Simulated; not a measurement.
The calculation used DFT PBE, scalar-relativistic, plane waves, PAW. All cells share a 420 eV cutoff and Γ-centred k meshes spaced at most about 0.3 Å⁻¹ (about 0.25 or finer for metals, 2π included). No spin polarisation.

All energies are static (0 K, no zero-point motion).

Two relaxed structures of TiAl3Ni2:

A.

```yaml
crystal:
  lattice:
    - [2.88100, 0.00000, 0.00000]
    - [0.00000, 2.88100, 0.00000]
    - [0.00000, 0.00000, 9.73427]
  atoms:
    - { symbol: Ti, position: [0.50000, 0.50000, 0.50000] }
    - { symbol: Al, position: [0.00000, 0.00000, 0.00000] }
    - { symbol: Al, position: [0.00000, 0.00000, 0.29813] }
    - { symbol: Al, position: [0.00000, 0.00000, 0.70187] }
    - { symbol: Ni, position: [0.50000, 0.50000, 0.14856] }
    - { symbol: Ni, position: [0.50000, 0.50000, 0.85144] }
```

B.

```yaml
crystal:
  lattice:
    - [4.18269, 0.00000, 0.00000]
    - [-2.09134, 3.62231, 0.00000]
    - [0.00000, 0.00000, 5.42998]
  atoms:
    - { symbol: Ti, position: [0.00000, 0.00000, 0.50000] }
    - { symbol: Al, position: [0.33333, 0.66667, 0.25370] }
    - { symbol: Al, position: [0.66667, 0.33333, 0.74630] }
    - { symbol: Al, position: [0.00000, 0.00000, 0.00000] }
    - { symbol: Ni, position: [0.33333, 0.66667, 0.75328] }
    - { symbol: Ni, position: [0.66667, 0.33333, 0.24672] }
```

Problem. Which form is favoured at zero pressure, and by what margin per atom?

Solution. A is lower, by 70 meV/atom. A has space group P4/mmm (No. 123), 13.5 Å³/atom and no gap on its mesh; B has space group P-3m1 (No. 164), 13.7 Å³/atom and no gap. Counting all near atoms (those within 1.25 times the shortest distance at each site; a plus sign parts nearer from farther groups; a slash parts the counts of unlike sites), A has Ti 12+2, Al 4+9/8+6, Ni 8+5 and B has Ti 14, Al 3+8/14, Ni 3+8. In A, around Ti lie 8 Al at 2.83 Å, 4 Ti at 2.88 Å and 2 Ni at 3.42 Å; around Al on a site of symmetry 4/mmm lie 8 Ni at 2.50 Å and 6 Al at 2.88–2.90 Å; Ni has 8 Al at 2.50 Å, 5 Ni at 2.88–2.89 Å and 1 Ti at 3.42 Å; 1 more site not described. In B, Ti has 8 Al at 2.71–2.76 Å and 6 Ni at 2.78 Å; Al on a site of symmetry 3m has 3 Ni at 2.42 Å, 2 Ni at 2.71–2.72 Å, 3 Ti at 2.76 Å and 3 Al at 2.78 Å; Ni is surrounded by 3 Al at 2.42 Å, 5 Al at 2.71–2.76 Å and 3 Ti at 2.78 Å; 1 more site not described. Both come from invented guesses. Shaken at random and relaxed again, A came back. Checks on A: no imaginary mode at Γ (other wave vectors untested).

Cells without such a test can be saddle points.
